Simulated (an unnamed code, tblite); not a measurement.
## A script for Cu2SnHgS4 (GFN1-xTB)

These are simulated results from tblite 0.8.0, not measurements. The cell was built from a prototype and was relaxed with r2SCAN in plane waves (unnamed code). It may be hypothetical. All runs are without spin polarisation.

It is tetragonal, I-42m (No. 121); a = 5.587 Å, c = 10.933 Å in the conventional setting, 21.33 Å³ an atom. Around Cu lie 4 S at 2.31 Å; around Hg lie 4 S at 2.57 Å; around Sn lie 4 S at 2.44 Å; around S lie 2 Cu at 2.31 Å and 1 Sn at 2.44 Å and 1 Hg at 2.57 Å.

tblite solves periodic systems at the zone centre alone, so the script builds a cluster of 2×2×1 conventional cells (64 atoms), which folds in a coarse mesh of k points.

Input script:

```python
import json
from ase import Atoms
from ase.build import make_supercell
from ase.units import Bohr, GPa, Hartree
from tblite.interface import Calculator

atoms = Atoms(['Cu', 'Cu', 'Hg', 'Sn', 'S', 'S', 'S', 'S'],
              cell=[[-2.79345877, 2.79345877, 5.46673741], [2.79345877, -2.79345877, 5.46673741], [2.79345877, 2.79345877, -5.46673741]],
              scaled_positions=[[0.75, 0.25, 0.5], [0.25, 0.75, 0.5], [0.0, 0.0, 0.0], [0.5, 0.5, 0.0], [0.881051238, 0.881051238, 0.479783356], [0.118948762, 0.598732118, 0.0], [0.598732118, 0.118948762, 0.0], [0.401267882, 0.401267882, 0.520216644]],
              pbc=True)
cluster = make_supercell(atoms, [[0, 2, 2], [2, 0, 2], [1, 1, 0]])
calc = Calculator('GFN1-xTB', cluster.numbers, cluster.positions / Bohr, lattice=cluster.cell[:] / Bohr, periodic=cluster.pbc)
calc.set('temperature', 0.02 / Hartree)
calc.set('max-iter', 150)
res = calc.singlepoint()
levels = res.get('orbital-energies') * Hartree
nv = round(res.get('orbital-occupations').sum() / 2)
cells = len(cluster) // len(atoms)
out = {'energy_per_cell': res.get('energy') * Hartree / cells, 'homo': levels[nv - 1], 'lumo': levels[nv],
       'stress': (-res.get('virial') * Hartree / cluster.get_volume() / GPa).tolist(), 'charges': res.get('charges')[:len(atoms)].tolist(), 'electrons': 2 * nv / cells}
json.dump(out, open('results.json', 'w'))
for key, value in out.items():
    print(key, value)
```

Command: `python run.py`.

The log:

```
------------------------------------------------------------
  cycle        total energy    energy error   density error
------------------------------------------------------------
      1     -220.8264946713  -2.2054240E+02   6.7214623E-01
      2     -221.2304261209  -4.0393145E-01   3.7480605E-01
      3     -221.2167137587   1.3712362E-02   1.2899118E-01
      4     -221.2938540076  -7.7140249E-02   1.6026294E-02
      5     -221.2946985970  -8.4458941E-04   3.6432914E-03
      6     -221.2947397715  -4.1174545E-05   1.4475739E-03
      7     -221.2943406932   3.9907836E-04   2.3735938E-03
      8     -221.2947557964  -4.1510327E-04   1.9633706E-04
      9     -221.2947563684  -5.7192284E-07   9.5848454E-05
     10     -221.2947566283  -2.5993967E-07   2.0186069E-05
     11     -221.2947566333  -5.0102074E-09   3.6267233E-06
------------------------------------------------------------

energy_per_cell -752.717130989694
homo -8.604121735938687
lumo -8.540371052784343
stress [[1.6659723796941035, -1.8988766476845092e-06, 5.585934513641111e-06], [-1.8988766478022391e-06, 1.6659723796941353, 5.58593449523626e-06], [5.5859345138082815e-06, 5.585934495236357e-06, 1.821548464960486]]
charges [0.029793553969545417, 0.029793553969549857, 0.2678692734068968, 0.3875478302430332, -0.17874886182293068, -0.17876867496256746, -0.17876867496252, -0.1787646483846951]
electrons 52.0
```

The cycle table is in hartree for the whole cluster, and the lines after it are in eV (the energy for one cell). The printed stress is in GPa and positive in compression, and the pressure is its mean diagonal.

GFN1-xTB gives a gap of 0.06 eV. On the same cell, plane-wave PBE (unnamed code, 6×6×6 k points and the special points) gives a level spacing of 0.01 eV, too small to call a gap and r2SCAN a level spacing of 0.02 eV, too small to call a gap; on shared hosts these took about 31 and 70 core-seconds on the 8-atom cell. Spin-orbit coupling, left out in all these runs, can cut or reorder the gap by tenths of an eV, up to about 1 eV with Pb or Bi.

The same script was run on cells scaled at fixed shape and fractional coordinates:

```json
{"volume (Å³/atom)": "18.77", "energy (meV/atom)": "118.2", "pressure (GPa, positive in compression)": "14.46", "gap (eV)": "0.11"}
{"volume (Å³/atom)": "20.05", "energy (meV/atom)": "33.9", "pressure (GPa, positive in compression)": "7.06", "gap (eV)": "0.09"}
{"volume (Å³/atom)": "21.33", "energy (meV/atom)": "0.0", "pressure (GPa, positive in compression)": "1.72", "gap (eV)": "0.06"}
{"volume (Å³/atom)": "22.61", "energy (meV/atom)": "2.8", "pressure (GPa, positive in compression)": "-2.21", "gap (eV)": "0.05"}
{"volume (Å³/atom)": "23.89", "energy (meV/atom)": "32.9", "pressure (GPa, positive in compression)": "-5.18", "gap (eV)": "0.03"}
```

A Birch-Murnaghan fit puts the minimum at 21.84 Å³/atom, 2.4 % above the given cell, with a bulk modulus of 69.2 GPa at fixed shape.

xTB was fitted mostly to molecules, and a small cluster samples few k points, so gaps, pressures and kinks along a curve can be far from a solid's.

Spin-orbit coupling is left out; in compounds of Pb, Bi, Tl or Hg it can lower a gap by up to about 1 eV, split its edges or invert the bands.
